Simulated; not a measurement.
Method: DFT PBE, scalar-relativistic, plane waves, PAW. Settings: cutoff 420 eV, Γ-centred meshes spaced at most about 0.3 Å⁻¹, and about 0.25 Å⁻¹ or finer for metals (2π included), Gaussian smearing. No spin polarisation.

Temperature and zero-point effects are left out.

Question: Which of these relaxed structures of Sn₂TeAs₄ is the lowest in energy?
A.

```
Sn Te As
1.0
     5.78461    0.00000    0.00000
     0.00000    5.78461    0.00000
     0.00000    0.00000    5.99714
Sn Te As
2 1 4
Direct
  0.50000 0.00000 0.50000
  0.00000 0.50000 0.50000
  0.00000 0.00000 0.00000
  0.68808 0.68808 0.22099
  0.68808 0.31192 0.77900
  0.31192 0.68808 0.77900
  0.31192 0.31192 0.22099
```

B.

```
Sn Te As
1.0
     1.92737    1.11277   14.02707
    -1.92737    1.11277   14.02707
     0.00000   -2.22554   14.02707
Sn Te As
2 1 4
Direct
  0.28227 0.28227 0.28227
  0.71773 0.71773 0.71773
  0.00000 0.00000 0.00000
  0.44287 0.44287 0.44287
  0.14120 0.14120 0.14120
  0.55713 0.55713 0.55713
  0.85880 0.85880 0.85880
```

C.

```
Sn Te As
1.0
    -2.87586    2.87586    5.88847
     2.87586   -2.87586    5.88847
     2.87586    2.87586   -5.88847
Sn Te As
2 1 4
Direct
  0.75000 0.25000 0.50000
  0.25000 0.75000 0.50000
  0.50000 0.50000 0.00000
  0.27731 0.27731 0.33451
  0.05720 0.72269 0.00000
  0.94280 0.94280 0.66549
  0.72269 0.05720 0.00000
```

Answer: B. The next of these, C, lies 10 meV/atom higher. Forms: B R-3m; C I-42m; A P-42m. B holds As–As nets (shortest 2.59 Å) (bonds between like non-metal atoms; other contacts aren't counted). All come from invented guesses. The lowest form computed isn't among them: it has space group Fmm2 (No. 42), 34.8 Å³/atom and lies 11 meV/atom below the best shown. Even the lowest of the cells shown lies +0.05 eV/atom against the elements.

The k mesh leaves some 4 meV/atom of noise in the energy of each metallic cell. Weakly bound directions are ill-defined at this level, which has no dispersion term (R-3m), and this can change margins and order among such cells. Spin–orbit coupling, which can matter for Te, is left out. Cells relaxed within their symmetry can be saddle points. Some structure types and database cells were kept out of the candidates from the start, so a known form may be missing.
